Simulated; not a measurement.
Structure optimisation: ruthenium, A15

The calculation used an electronic-structure code, DFT, LDA (PW92), plane waves (420 eV) with PAW, scalar-relativistic. The PAW files were generated under PBE, with cores re-solved for the functional.

k-point mesh 6×6×6, Fermi-Dirac smearing 0.1 eV, no spin polarisation. Cell and atoms relax.

Starting structure:

```
Ru
1.0
     4.76864    0.00000    0.00000
     0.00000    4.76864    0.00000
     0.00000    0.00000    4.76864
Ru
8
Direct
  0.00000 0.00000 0.00000
  0.50000 0.50000 0.50000
  0.25000 0.00000 0.50000
  0.75000 0.00000 0.50000
  0.50000 0.25000 0.00000
  0.50000 0.75000 0.00000
  0.00000 0.50000 0.25000
  0.00000 0.50000 0.75000
```

Q: What cell does the relaxation end in?

A: Pm-3n with a = 4.762 Å; 13.50 Å³ per atom against 13.55 at the start (-0.4 %).

Q: How much energy does the relaxation gain?

A: 0.3 meV per atom.

The run behind this (8 atoms in its input) took 23 s on 2 threads (processor not recorded). The program was a development build.
